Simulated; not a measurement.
This BeZnTeO structure is the end of a relaxation. The cell was found from a structure generator's guess, not taken from experiment.

Level of theory: DFT PBE, scalar-relativistic, plane waves, PAW. Cutoff 420 eV, Γ-centred mesh, Gaussian smearing, no spin polarisation.

```
Be Zn Te O
1.0
     3.79510    0.00000    0.00000
    -1.89755    3.28666    0.00000
     0.00000    0.00000    5.31861
Be Zn Te O
1 1 1 1
Direct
  0.66667 0.33333 0.50000
  0.00000 0.00000 0.50000
  0.66667 0.33333 0.00000
  0.33333 0.66667 0.50000
```

Energies over the elements count from the elements' standard structures at the same level (O₂ as a molecule), with no fitted energy shifts.

**Question.** What space group does it have?

**Answer.** P-6m2 (No. 187). Conventional cell: a = 3.795 Å, c = 5.319 Å. Be has 3 O at 2.19 Å, 3 Zn at 2.19 Å and 2 Te at 2.66 Å; Zn has 3 Be at 2.19 Å and 3 O at 2.19 Å; Te has 2 Be at 2.66 Å; around O lie 3 Be at 2.19 Å and 3 Zn at 2.19 Å.

**Question.** How far does it lie from the elements in energy?

**Answer.** +0.17 eV/atom. The separate elements lie lower, so it is unstable against them.

**Question.** Is it a metal?

**Answer.** Yes, bands cross the Fermi level on the 12×12×10 mesh.

The last run used a 12×12×10 mesh (in the run's order of axes) for its 4-atom cell and Gaussian smearing of 0.10 eV. These runs have no spin–orbit coupling, which can matter for Te. The reference form of Te is held partly by dispersion forces, which this level lacks. A structure relaxed within its symmetry needn't be a true minimum. Another cell of BeZnTeO relaxed alike, in P3m1, lies 1.08 eV/atom lower, so this cell isn't the stable form at this level.

Wall-clock times with 4 atoms in the input, where recorded: PBE single point, 7.1 s; PBE cell relaxation (3 runs), 84 s to 8 min each. They ran on one thread of Intel Xeon at 2.7 GHz. Launch command: `dft run input.yaml --threads 1 --pin off --max-ram 2560MiB --backend cpu --events-out ev --progress --plain --runs-dir out`. Each time covers all that its run computed. The hosts were shared, and the program was a development build.
